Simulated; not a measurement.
Structure: a 6-atom cell of MoWS4 built on the 2H bulk structure (relaxed group P-6m2), at its r2SCAN+rVV10 minimum. Space group P-6m2 (No. 187), hexagonal; conventional cell a = 3.171 Å, c = 12.464 Å, 18.09 Å³ an atom. Mo is surrounded by 6 S at 2.40 Å; W is surrounded by 6 S at 2.41 Å; S is surrounded by 3 W at 2.41 Å; S is surrounded by 3 Mo at 2.40 Å.

```yaml
crystal:
  lattice:
    - [3.17140, 0.00000, 0.00000]
    - [-1.58570, 2.74651, 0.00000]
    - [0.00000, 0.00000, 12.46362]
  atoms:
    - { symbol: Mo, position: [0.33333, 0.66667, 0.50000] }
    - { symbol: W, position: [0.66667, 0.33333, 0.00000] }
    - { symbol: S, position: [0.33333, 0.66667, 0.87466] }
    - { symbol: S, position: [0.66667, 0.33333, 0.62486] }
    - { symbol: S, position: [0.33333, 0.66667, 0.12534] }
    - { symbol: S, position: [0.66667, 0.33333, 0.37514] }
```

The questions ask for values computed with a plane-wave code on this geometry. Note: simulated data, non-magnetic, for a generated structure that need not be the stable one.

Question: Is there a gap with r2SCAN, and of what kind?

Answer: r2SCAN gives an indirect gap of 0.99 eV, from Γ to K; the least direct gap is 1.58 eV at K.

Question: Estimate the gap with PBE+SOC on 12×12×2.

Answer: The PBE+SOC gap is indirect, 0.92 eV (Γ to K), below the direct gap of 1.27 eV at K. Spin-orbit coupling itself accounts for -0.02 eV. The gap differs by -0.07 eV from r2SCAN's.

Question: How does the gap change from r2SCAN to PBE0 (6×6×2)?

Answer: PBE0 gives an indirect gap of 2.02 eV, from Γ to K; the least direct gap is 2.57 eV at K. The gap differs by +1.03 eV from r2SCAN's.

Question: Order these levels by the gap that they give, smallest first.
A. r2SCAN
B. PBE0
C. HSE06
D. PBE

Answer: D (0.94 eV), A (0.99 eV), C (1.37 eV), B (2.02 eV).

Question: What do these levels agree on?

Answer: r2SCAN covers 14 % of the step from PBE to HSE06. Spin-orbit coupling moves the least or the direct gap by up to 0.21 eV, so it has to be included where a tenth of an eV counts. Among these functionals the gap stays indirect.

Only the levels marked +SOC include spin-orbit coupling.

The meshes of the hybrids are coarse, so their gaps aren't converged to the digits shown.

Run times: 7 timed runs behind this (inputs of 6 atoms) took 5.4 to 90 s of wall time each (median 27 s), on 2 threads of AMD EPYC 7R13 (Zen 3), plus one NVIDIA H100 GPU for 3 of the runs. For example: PBE band structure, 11 s on 2 threads; r2SCAN single point, 12 s on 2 threads; PBE0 single point, 27 s on one NVIDIA H100 GPU, with 2 threads; HSE06 single point, 28 s on one NVIDIA H100 GPU, with 2 threads; r2SCAN+rVV10 relaxation, 90 s on 2 threads. Launch command of the longest: `dft run input.yaml --threads 2 --pin off --max-ram 29491MiB --backend cpu --events-out ev --progress --plain --runs-dir out`. This isn't a like-for-like benchmark. The hosts were shared, so the times are rough. The program was a development build.
